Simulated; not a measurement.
## ThF₂ (MoSi2-type structure)

Level of theory: DFT, PBEsol, scalar-relativistic, no spin polarisation; plane waves to 420 eV with PAW datasets, Γ-centred 12×12×12 mesh, 0.05 eV Gaussian smearing; PAW files: the program's generated set soft_2.

```
Th F
1.0
    -1.77892    1.77892    3.71762
     1.77892   -1.77892    3.71762
     1.77892    1.77892   -3.71762
Th F
1 2
Direct
  0.00000 0.00000 0.00000
  0.31670 0.31670 0.00000
  0.68330 0.68330 0.00000
```

This is a trial structure made by placing the elements on a prototype's sites, so it needn't be the stable form.

The cell has space group I4/mmm (read at 0.01 Å). In it the stress is -0.06, -0.06, -0.09, 0.00, 0.00, 0.00 GPa and the largest force component 0.000 eV/Å. Each change below starts from this cell, without further relaxation. Stress is in GPa, positive in compression, in the order xx, yy, zz, yz, xz, xy; energies are counted from the cell above and are free energies with the smearing's entropy, which match forces and stress in a metal.

Q: What happens when atom 1 (Th) is moved by 0.20 Å along x?

A: The energy changes by -23.3 meV per cell, and the force on it along the shift is 0.218 eV/Å (−F/u = -1.09 eV/Å²). Stress: 0.98, -0.03, -0.27, 0.00, 0.00, 0.00.
```
atom  Fx (eV/Å)     Fy      Fz
 Th1      0.218  0.000   0.000
  F2     -0.109  0.000  -0.034
  F3     -0.109  0.000   0.034
```

Q: What stress follows from an engineering strain of -1 % in yy, atoms carried along?

A: -0.14, 1.59, 0.73, 0.00, 0.00, 0.00 GPa; the energy changes by 2.2 meV per cell.
```tsv
atom	Fx (eV/Å)	Fy	Fz
Th1	0.000	0.000	0.000
F2	0.000	0.000	0.051
F3	0.000	0.000	-0.051
```
The change of the stress over the strain gives a clamped-atom stiffness of about 165 GPa for this component, a secant value that lies under the elastic constant in tension and over it in compression, by several per cent for each per cent of strain.
In a harmonic crystal the energy would rise by V(½Cε² − σ₀ε), with σ₀ the stress of the unstrained cell, = 2.2 meV, which matches.

No spin–orbit coupling, a notable omission for heavy elements. A displaced or strained copy of the relaxed cell lay 7.8 meV/atom lower, so the structure isn't a true minimum at this level. Compounds of this kind are often insulators, so the metal found may come from the functional, which lacks a U or exact exchange, or from the structure.

Timing: 3 timed runs behind this (PBEsol single point; inputs of 3 atoms) needed 5.5 to 13 s of wall time each, on 4 threads (processor not recorded). The program was a development build.
